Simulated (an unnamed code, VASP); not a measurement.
# Cross-check of Ti (free-standing triangular Ti monolayer, spacing 2.74 A) between VASP and the unnamed code

Aim: how closely do two programs agree when they are given the same cell, functional and k mesh? The cell is taken from a series of runs on this material, whose earlier steps may have relaxed, scaled, displaced or heated it; both programs get it as it stands.

Program: the unnamed code. Level of theory: plane waves, with VASP 6.6.1 beside it; PBE. Results are calculated unless marked as measured.

### Step 1. Set-up

The cell holds 1 atom: 1 Ti. Cell: a = 2.740 Å, b = 2.740 Å, c = 14.000 Å, α = 90.0°, β = 90.0°, γ = 120.0°. As first built, before any earlier steps moved the atoms or strained the cell (in the runner's words): model lattice. Vacuum lies along c.

### Step 2. The unnamed code: single point, PBE, pair 1

The unnamed code runs on its default PAW (the set named soft_2) files.

With cell and atoms fixed, the geometry can't cause a difference; cores, projectors, grids and the points listed under the comparison can.

The input, input.yaml:

```yaml
crystal:
  lattice:
    - [2.74, 0.0, 0.0]
    - [-1.37, 2.37291, 0.0]
    - [0.0, 0.0, 14.0]
  atoms:
    - { symbol: Ti, position: [0.0, 0.0, 0.5], spin: 1.0 }
magnetization:
  spin_polarized: true
kpoints:
  mp_grid: { grid: [9, 9, 1] }
hamiltonian:
  xc: pbe
scf:
  occupations: { method: fermi_dirac, width: 0.1 }
  max_iter: 120
  convergence: { dr2_threshold: 1.0e-08 }
```

The run is started by

```bash
> dft run input.yaml --threads 1 --pin off --max-ram 3072MiB --backend cpu --events-out ev --progress --plain --runs-dir out
```

Numbers of over 12 decimals in the logs are rounded to 6 here.

Log:

```text
Engine: dft, aarch64-unknown-linux-gnu
Pseudopotentials: kind: paw
Pseudopotential: Ti, paw, valence charge 12, recommended cutoff 420 eV (normal), Ti.paw
Functional definition: PBE
  parameter kappa = 0.804
  parameter beta = 0.066725
  exchange = pbe_x(kappa = kappa, mu = beta*pi^2/3)
  correlation = pbe_c(beta = beta)
Crystal: 1 atoms, lattice volume = 91.025 Å³
Basis set: ecut = 420 eV, 1793 PW (Γ)
Bands: 11, of which v1, the nominal top of the filled ones, is band 6 counted from 1 (5 counted from 0)
Symmetry: 24 space group operations
Space group: P6/mmm (ITA 191), of the structure as read, at distance tolerance 4.5e-5 Å
Magnetic group: BNS 191.233 (UNI 1463), of the structure as read, at distance tolerance 4.5e-5 Å
k-points: 12 of 81
Non-local potential: Ti, projectors of the file, l = 0: 3, l = 1: 2, l = 2: 3, l = 3: 1
PAW form: soft (Blöchl's): semilocal exchange-correlation on the pseudo side does not see the compensation charge
PAW one-centre angular grid: Ti, 590 points (default); XC on 64 Gauss nodes
Initial density: superposition of atomic densities (neutral atoms: chi_scale 0, normalization atom)
Starting moments: Σ|m| = 1 μB on 1 of 1 site
Initial wavefunctions: pseudopotential atomic-orbital guess
Functional: x = pbe(κ = 0.804, μ = 0.219515), c = pbe(β = 0.066725)
SCF iter   1: F=—  HF=-2497.870640 eV  |F-HF|=—  |Δ(HF+E_count)|=         —  Δρ=2.03e-2 (↑2.03e-2 ↓1.92e-2)  dr2=1.47e0  dr2_m=1.92e-1  M=0.525 μB ∫|m|=0.525 μB  β_m=0.30  ethr=3.10e-3  ⟨swp⟩=6.2  Hψ=1730  notcnv=0
Mixer restart at iter 1: flushing history
preconditioner: auto → LDOS  [metal: Δε(μ)=0.022 eV  Ē_g=4.211 eV  σ=0.100 eV  W_gap=0.06  n_scr=8 (ndim 8)  ℏωp=7.8 eV  f_vac=0.615  D(μ)=3.46/eV (n_scr^D=10)]
spin=Collinear: LDOS preconditioning applied to the charge; magnetization (m = ρ↑ − ρ↓) channel mixes plain (no charge-response kernel on spin).
SCF iter   2: F=—  HF=-2497.860612 eV  |F-HF|=—  |Δ(HF+E_count)|=   1.00e-2  Δρ=1.52e-2 (↑1.52e-2 ↓1.46e-2)  dr2=8.08e-1  dr2_m=1.17e-1  M=0.460 μB ∫|m|=0.460 μB  β_m=0.65  ethr=3.10e-3  ⟨swp⟩=2.0  Hψ=526  notcnv=0
SCF iter   3: F=—  HF=-2497.787273 eV  |F-HF|=—  |Δ(HF+E_count)|=   7.33e-2  Δρ=3.61e-3 (↑3.49e-3 ↓3.61e-3)  dr2=4.88e-2  dr2_m=2.07e-3  M=0.298 μB ∫|m|=0.298 μB  β_m=0.78  ethr=3.10e-3  ⟨swp⟩=2.6  Hψ=449  notcnv=0
SCF iter   4: F=—  HF=-2497.816578 eV  |F-HF|=—  |Δ(HF+E_count)|=   2.93e-2  Δρ=9.51e-4 (↑9.51e-4 ↓8.23e-4)  dr2=2.61e-3  dr2_m=5.99e-5  M=0.253 μB ∫|m|=0.253 μB  β_m=0.89  ethr=4.07e-4  ⟨swp⟩=2.3  Hψ=552  notcnv=0
SCF iter   5: F=—  HF=-2497.821397 eV  |F-HF|=—  |Δ(HF+E_count)|=   4.82e-3  Δρ=2.90e-4 (↑2.90e-4 ↓2.35e-4)  dr2=3.08e-4  dr2_m=4.53e-6  M=0.251 μB ∫|m|=0.251 μB  β_m=0.95  ethr=2.18e-5  ⟨swp⟩=2.2  Hψ=412  notcnv=0
SCF iter   6: F=—  HF=-2497.821610 eV  |F-HF|=—  |Δ(HF+E_count)|=   2.13e-4  Δρ=2.20e-4 (↑2.20e-4 ↓1.43e-4)  dr2=9.92e-5  dr2_m=2.22e-6  M=0.248 μB ∫|m|=0.248 μB  β_m=0.77  ethr=2.57e-6  ⟨swp⟩=2.9  Hψ=454  notcnv=0
SCF iter   7: F=—  HF=-2497.821580 eV  |F-HF|=—  |Δ(HF+E_count)|=   3.07e-5  Δρ=4.95e-5 (↑4.95e-5 ↓3.89e-5)  dr2=4.25e-6  dr2_m=3.01e-7  M=0.248 μB ∫|m|=0.248 μB  β_m=0.89  ethr=8.26e-7  ⟨swp⟩=2.9  Hψ=436  notcnv=0
SCF iter   8: F=—  HF=-2497.821585 eV  |F-HF|=—  |Δ(HF+E_count)|=   5.59e-6  Δρ=1.86e-5 (↑1.13e-5 ↓1.86e-5)  dr2=4.20e-7  dr2_m=1.01e-7  M=0.249 μB ∫|m|=0.249 μB  β_m=0.94  ethr=3.54e-8  ⟨swp⟩=2.1  Hψ=334  notcnv=0
SCF iter   9: F=—  HF=-2497.821586 eV  |F-HF|=—  |Δ(HF+E_count)|=   8.78e-7  Δρ=1.33e-5 (↑1.19e-5 ↓1.33e-5)  dr2=2.44e-8  dr2_m=1.27e-7  M=0.250 μB ∫|m|=0.250 μB  β_m=0.97  ethr=3.50e-9  ⟨swp⟩=2.2  Hψ=347  notcnv=0
SCF iter  10: F=—  HF=-2497.821587 eV  |F-HF|=—  |Δ(HF+E_count)|=   4.06e-7  Δρ=1.21e-5 (↑1.21e-5 ↓1.13e-5)  dr2=5.55e-9  dr2_m=1.13e-7  M=0.251 μB ∫|m|=0.251 μB  β_m=0.99  ethr=2.04e-10  ⟨swp⟩=2.9  Hψ=474  notcnv=0
SCF iter  11: F=—  HF=-2497.821588 eV  |F-HF|=—  |Δ(HF+E_count)|=   1.13e-6  Δρ=1.07e-5 (↑7.86e-6 ↓1.07e-5)  dr2=3.18e-8  dr2_m=6.25e-8  M=0.256 μB ∫|m|=0.256 μB  β_m=0.60  ethr=4.63e-11  ⟨swp⟩=4.0  Hψ=555  notcnv=0
SCF iter  12: F=—  HF=-2497.821589 eV  |F-HF|=—  |Δ(HF+E_count)|=   1.29e-6  Δρ=2.88e-6 (↑2.48e-6 ↓2.88e-6)  dr2=8.16e-9  dr2_m=1.28e-9  M=0.266 μB ∫|m|=0.266 μB  β_m=0.89  ethr=4.63e-11  ⟨swp⟩=4.7  Hψ=686  notcnv=0
SCF iter  13: F=—  HF=-2497.821589 eV  |F-HF|=—  |Δ(HF+E_count)|=   9.21e-8  Δρ=7.92e-7 (↑7.61e-7 ↓7.92e-7)  dr2=3.20e-10  dr2_m=4.13e-10  M=0.267 μB ∫|m|=0.267 μB  β_m=0.95  ethr=4.63e-11  ⟨swp⟩=3.0  Hψ=487  notcnv=0
SCF iter  14: F=—  HF=-2497.821589 eV  |F-HF|=—  |Δ(HF+E_count)|=   1.87e-8  Δρ=2.21e-7 (↑1.85e-7 ↓2.21e-7)  dr2=2.45e-11  dr2_m=3.08e-11  M=0.268 μB ∫|m|=0.268 μB  β_m=0.97  ethr=2.67e-12  ⟨swp⟩=4.2  Hψ=578  notcnv=0
SCF iter  15: F=-2497.821589 eV  HF=-2497.821589 eV  |F-HF|=3.18e-12  |Δ(HF+E_count)|=   1.42e-9  Δρ=3.10e-8 (↑2.01e-8 ↓3.10e-8)  dr2=1.88e-12  dr2_m=3.53e-13  M=0.269 μB ∫|m|=0.269 μB  ethr=1.00e-12  ⟨swp⟩=1.0  Hψ=874  notcnv=0
SCF 1 converged in 15 iterations: F = -2497.821589 eV  dr2 = 1.88e-12
  greatest PAW one-centre occupation: 0.999 electrons in one spin orbital (limit 2), on the Ti atom at site 0 (counted from 0), in its partial waves of l = 0
SCF converged after 15 iterations
Magnetization: 0.2687 μB (6.1344 up, 5.8656 down)
Absolute magnetization: 0.2687 μB (∫|ρ↑−ρ↓|)
Spin contamination: 0.0014 ħ² per cell (⟨S²⟩ above its minimum at these occupations)
Per-site moments (μB) at R_I (Å): [(0.131691, 1.130250)]
Free energy (F): -2497.821589 eV
Harris-Foulkes:  -2497.821589 eV  (|F-HF|=3.18e-12)
Internal energy: -2497.727359 eV  (E = F + TS)
E sigma→0 (E₀):  -2497.774474 eV
Entropy (-TS):   -0.094230 eV (-94.230 meV/atom)
Fermi energy:    -0.837371 eV
--- Per-component energies (eV) ---
  E_band       = -324.402568
  E_kinetic    = 272.183987
  E_local      = -4444.035969  (includes V_loc(G=0)·N_el)
  E_nonlocal   = 10.397841
  E_hartree    = 2064.674031
  E_xc         = -95.828977
  E_vxc        = -119.704012  (∫ρ·V_xc dr)
  E_paw        = -1048.632772  (= ΣΔE_a)
  E_vpaw       = -172.592703  (= ΣTr[D̂ρ^β])
  E_aug_tail   = 0.000130  (compensation charges beyond the density's cutoff)
  E_ewald      = 743.514370
  E_smearing   = -0.094230  (= −TS)
  E_closure    = 0.000000  (closes the sum)
  Σ components = -2497.821589   (vs F -2497.821589, Δ=0.00e0)
```

The job ended after 2.6 s (1 thread of Arm Neoverse V1, shared host; peak memory 0.3 GiB).

### Step 3. VASP: single point, PBE, pair 1

The same cell, functional, mesh and smearing now go to VASP, with its own data sets.

Lines of VASP's logs that name or quote its potential files are left out.

The input, INCAR:

```
SYSTEM = Ti
PREC = Accurate
ENCUT = 400
EDIFF = 1E-06
NELM = 200
ISMEAR = -1
SIGMA = 0.1
LREAL = .FALSE.
ALGO = Normal
GGA = PE
NBANDS = 13
ISPIN = 2
MAGMOM = 0.13
LASPH = .TRUE.
LMAXMIX = 4
LORBIT = 11
LWAVE = .FALSE.
LCHARG = .FALSE.
ISIF = 2
GGA_COMPAT = .FALSE.
KPAR = 2
```

The input, POSCAR:

```
Ti
1.0
    2.7400000000      0.0000000000      0.0000000000
   -1.3700000000      2.3729100000      0.0000000000
    0.0000000000      0.0000000000     14.0000000000
Ti
1
Direct
    0.0000000000      0.0000000000      0.5000000000
```

The input, KPOINTS:

```
Automatic mesh
0
Gamma
9 9 1
0 0 0
```

Potentials, in the order of the species: Ti_sv (PBE family, release 64).

The run is started by

```bash
> mpirun -np 2 vasp_std
```

Log:

```text
[banner, memory and clock lines left out]
running    2 mpi-ranks, on    1 nodes
 distrk:  each k-point on    1 cores,    2 groups
 distr:  one band on    1 cores,    1 groups

 POSCAR found type information on POSCAR Ti
 POSCAR found :  1 types and       1 ions
 LDA part: xc-table for (Slater+PW92), standard interpolation
 POSCAR, INCAR and KPOINTS ok, starting setup
 FFT: planning ... GRIDC
 FFT: planning ... GRID_SOFT
 FFT: planning ... GRID
 WAVECAR not read
 entering main loop
       N       E                     dE             d eps       ncg     rms          rms(c)
DAV:   1     0.694955815830E+02    0.69496E+02   -0.60858E+03   760   0.630E+02
DAV:   2     0.375456462864E+01   -0.65741E+02   -0.63020E+02   714   0.203E+02
DAV:   3    -0.620441334986E+01   -0.99590E+01   -0.97306E+01  1110   0.594E+01
DAV:   4    -0.651004768996E+01   -0.30563E+00   -0.30545E+00   728   0.108E+01
DAV:   5    -0.651795072292E+01   -0.79030E-02   -0.79027E-02   917   0.159E+00    0.639E+00
DAV:   6    -0.607277273879E+01    0.44518E+00   -0.14919E+00   684   0.132E+01    0.250E+00
DAV:   7    -0.599867469334E+01    0.74098E-01   -0.14134E-01   740   0.245E+00    0.131E+00
DAV:   8    -0.599107155520E+01    0.76031E-02   -0.50462E-02   764   0.232E+00    0.552E-01
DAV:   9    -0.599045491736E+01    0.61664E-03   -0.65903E-03   761   0.738E-01    0.195E-01
DAV:  10    -0.598993374257E+01    0.52117E-03   -0.42604E-04   772   0.162E-01    0.842E-02
DAV:  11    -0.598880850280E+01    0.11252E-02   -0.63699E-04   740   0.191E-01    0.518E-02
DAV:  12    -0.598882320780E+01   -0.14705E-04   -0.13324E-04   789   0.782E-02    0.327E-02
DAV:  13    -0.598900934893E+01   -0.18614E-03   -0.18411E-04   665   0.833E-02    0.190E-02
DAV:  14    -0.598913629261E+01   -0.12694E-03   -0.48036E-05   672   0.452E-02    0.144E-02
DAV:  15    -0.598924119958E+01   -0.10491E-03   -0.92333E-06   803   0.162E-02    0.919E-03
DAV:  16    -0.598939873273E+01   -0.15753E-03   -0.20736E-05   715   0.203E-02    0.520E-03
DAV:  17    -0.598947887103E+01   -0.80138E-04   -0.83479E-06   725   0.957E-03    0.349E-03
DAV:  18    -0.598951340497E+01   -0.34534E-04   -0.17672E-06   674   0.429E-03    0.292E-03
DAV:  19    -0.598952594729E+01   -0.12542E-04   -0.16927E-06   649   0.363E-03    0.247E-03
DAV:  20    -0.598952075680E+01    0.51905E-05   -0.14056E-07   602   0.136E-03    0.239E-03
DAV:  21    -0.598951468542E+01    0.60714E-05   -0.53784E-07   631   0.220E-03    0.244E-03
DAV:  22    -0.598951425138E+01    0.43405E-06   -0.14949E-07   550   0.134E-03
   1 F= -.59895143E+01 E0= -.59416500E+01  d E =-.957285E-01  mag=     0.1334
```

OUTCAR, selected parts (step 3):

```text
ion  position               nearest neighbor table
   1  0.000  0.000  0.500-

  LATTYP: Found a hexagonal cell.
 ALAT       =     2.7400000000
 C/A-ratio  =     5.1094890511

 Subroutine GETGRP returns: Found 24 space group operations
 (whereof 24 operations were pure point group operations)

The static configuration has the point symmetry D_6h.

 Found     12 irreducible k-points:

   k-points           NKPTS =     12   k-points in BZ     NKDIM =     12   number of bands    NBANDS=     13

   dimension x,y,z NGX =    18 NGY =   18 NGZ =   96
   dimension x,y,z NGXF=    36 NGYF=   36 NGZF=  192

   ENCUT  =  400.0 eV  29.40 Ry    5.42 a.u.   4.47  4.47 22.83*2*pi/ulx,y,z

   NELECT =      12.0000    total number of electrons

 k-points in reciprocal lattice and weights: Automatic mesh
   0.00000000  0.00000000  0.00000000       0.012
   0.11111111  0.00000000  0.00000000       0.074
   0.22222222  0.00000000  0.00000000       0.074
   0.33333333  0.00000000  0.00000000       0.074
   0.44444444  0.00000000  0.00000000       0.074
   0.11111111  0.11111111  0.00000000       0.074
   0.22222222  0.11111111  0.00000000       0.148
   0.33333333  0.11111111  0.00000000       0.148
   0.44444444  0.11111111  0.00000000       0.074
   0.22222222  0.22222222  0.00000000       0.074
   0.33333333  0.22222222  0.00000000       0.148
   0.33333333  0.33333333  0.00000000       0.025

 average (electrostatic) potential at core
       1 -82.3920

 E-fermi :  -1.7850

 spin component 1
 k-point     1 :       0.0000    0.0000    0.0000
  band No.  band energies     occupation
    ...
      2     -34.8712      1.00000
      3     -34.2475      1.00000
      4     -34.2475      1.00000
      5      -5.9768      1.00000
      6      -2.0567      0.93799
      7      -1.6532      0.21115
      8      -0.6451      0.00001
      9      -0.6450      0.00001
     10       1.1932      0.00000
     11       1.1932      0.00000
    ...

 k-point     2 :       0.1111    0.0000    0.0000
  band No.  band energies     occupation
    ...
      2     -34.8554      1.00000
      3     -34.3520      1.00000
      4     -34.2708      1.00000
      5      -5.5506      1.00000
      6      -1.8457      0.64720
      7      -1.7024      0.30453
      8      -0.9216      0.00018
      9      -0.3523      0.00000
     10       1.1170      0.00000
     11       1.1995      0.00000
    ...

 k-point     3 :       0.2222    0.0000    0.0000
  band No.  band energies     occupation
    ...
      2     -34.8154      1.00000
      3     -34.6120      1.00000
      4     -34.3293      1.00000
      5      -4.4572      1.00000
      6      -1.9400      0.82488
      7      -1.5984      0.13396
      8      -1.0882      0.00094
      9       0.4492      0.00000
     10       0.9288      0.00000
     11       1.6732      0.00000
    ...

 k-point     4 :       0.3333    0.0000    0.0000
  band No.  band energies     occupation
    ...
      2     -34.8999      1.00000
      3     -34.7696      1.00000
      4     -34.3950      1.00000
      5      -3.6224      1.00000
      6      -2.2912      0.99370
      7      -1.2329      0.00398
      8      -0.3366      0.00000
      9       0.7227      0.00000
     10       1.5040      0.00000
     11       2.8874      0.00000
    ...

 k-point     5 :       0.4444    0.0000    0.0000
  band No.  band energies     occupation
    ...
      2     -35.0837      1.00000
      3     -34.7396      1.00000
      4     -34.4376      1.00000
      5      -3.6596      1.00000
      6      -2.5271      0.99940
      7      -0.0454      0.00000
      8       0.5325      0.00000
      9       0.5925      0.00000
     10       2.3176      0.00000
     11       4.5817      0.00000
    ...

 k-point     6 :       0.1111    0.1111    0.0000
  band No.  band energies     occupation
    ...
      2     -34.8275      1.00000
      3     -34.5246      1.00000
      4     -34.3214      1.00000
      5      -4.7650      1.00000
      6      -1.8440      0.64340
      7      -1.4617      0.03794
      8      -1.3783      0.01684
      9       0.2580      0.00000
     10       0.9305      0.00000
     11       1.5053      0.00000
    ...

  Total       -0.6138741     -0.6138743     -0.0956684      0.0000000      0.0000000     -0.0000000
  in kB      -10.8051309    -10.8051345     -1.6839122      0.0000000      0.0000000     -0.0000000
  external PRESSURE =      -7.7647259 kB  Pullay stress =       0.0000000 kB

  energy-cutoff  :      400.00
  volume of cell :       91.02
      direct lattice vectors                 reciprocal lattice vectors
     2.740000000  0.000000000  0.000000000     0.364963504  0.210711742  0.000000000
    -1.370000000  2.372910000  0.000000000     0.000000000  0.421423484  0.000000000
     0.000000000  0.000000000 14.000000000     0.000000000  0.000000000  0.071428571

 POSITION                                       TOTAL-FORCE (eV/Angst)
 -----------------------------------------------------------------------------------
      0.00000      0.00000      7.00000         0.000000      0.000000      0.000000
 -----------------------------------------------------------------------------------
    total drift:                               -0.000000      0.000000      0.000000

  FREE ENERGIE OF THE ION-ELECTRON SYSTEM (eV)
  ---------------------------------------------------
  free  energy   TOTEN  =        -5.9895142514 eV

  energy  without entropy=       -5.8937857488  energy(sigma->0) =       -5.94165000

 total charge
# of ion       s       p       d       tot
------------------------------------------
    1        2.254   6.037   1.993  10.284

 magnetization (x)
# of ion       s       p       d       tot
------------------------------------------
    1        0.001   0.006   0.057   0.064

[... 6 further parts left out ...]
```

### Step 4. Side by side

Known differences besides the potentials themselves: VASP starts from the moments at which the unnamed code ended; the cutoff is 420 eV in the unnamed code and 400 eV in VASP; site moments are counted in spheres of each program's own size. Total energies have different zeros and are not compared.

The two programs side by side:

```tsv
quantity	unnamed code	VASP	difference
total moment (μB)	0.27	0.13	+0.14
moment on Ti1 (μB)	0.13	0.06	+0.07
```

Where the cell holds vacuum, a pressure given here is an average over it and none of the material.

### Step 5. The unnamed code: single point, PBE, pair 2

A single point takes one fixed geometry, so differences don't come from the geometry; what else differs is listed under the comparison.

The cell is taken from a series of runs on this material, whose earlier steps may have relaxed, scaled, displaced or heated it; both programs get it as it stands.

input.yaml, the sections that differ from step 2:

```yaml
crystal:
  lattice:
    - [2.74, 0.0, 0.0]
    - [-1.37, 2.37291, 0.0]
    - [0.0, 0.0, 14.0]
  atoms:
    - { symbol: Ti, position: [0.0, 0.0, 0.5], spin: 0.136 }
magnetization:
  spin_polarized: true
  initial_magnetization: 0.136
  spin_locking: { lock_magnetization: hard }
kpoints:
  mp_grid: { grid: [23, 23, 1] }
basis:
  ecutwfc: 420.0
# hamiltonian, scf: as in step 2
```

The run is started by

```bash
> dft run input.yaml --threads 1 --pin off --max-ram 3072MiB --backend cpu --events-out ev --progress --plain --runs-dir out
```

Log:

```text
[...]
Crystal: 1 atoms, lattice volume = 91.025 Å³
Basis set: ecut = 420 eV, 1793 PW (Γ)
Bands: 11, of which v1, the nominal top of the filled ones, is band 6 counted from 1 (5 counted from 0)
Symmetry: 24 space group operations
[...]
k-points: 56 of 529
[...]
Starting moments: Σ|m| = 0.136 μB on 1 of 1 site
[...]
Magnetization: 0.1360 μB (6.0680 up, 5.9320 down)
Absolute magnetization: 0.1360 μB (∫|ρ↑−ρ↓|)
[...]
Per-site moments (μB) at R_I (Å): [(0.065264, 1.130250)]
Free energy (F): -2497.808630 eV
[...]
Internal energy: -2497.707889 eV  (E = F + TS)
E sigma→0 (E₀):  -2497.758259 eV
Entropy (-TS):   -0.100741 eV (-100.741 meV/atom)
Fermi energy:    -0.824495 (↑ -0.826925, ↓ -0.822065) eV
[...]
[key lines of the parts left out:]
SCF converged after 12 iterations
```

Elapsed: 7 s, on 1 thread of Arm Neoverse V1, shared host; peak memory 0.38 GiB.

(Continued in part 2 of 2.)

[Lines on the potential files, build, host, timing and source positions are cut from VASP's logs without a mark.]

[Logs are printed without paths, hosts, clocks, repeated set-up lines and the standing remarks that a program may print on its own settings, such as how far it seeks lower states.]

[Hosts, paths, dates, database ids (printed as entryN), source tags and the programs' standing remarks are cut or masked in the printed files.]

[VASP runs that did not converge can be left out without a line of their own.]
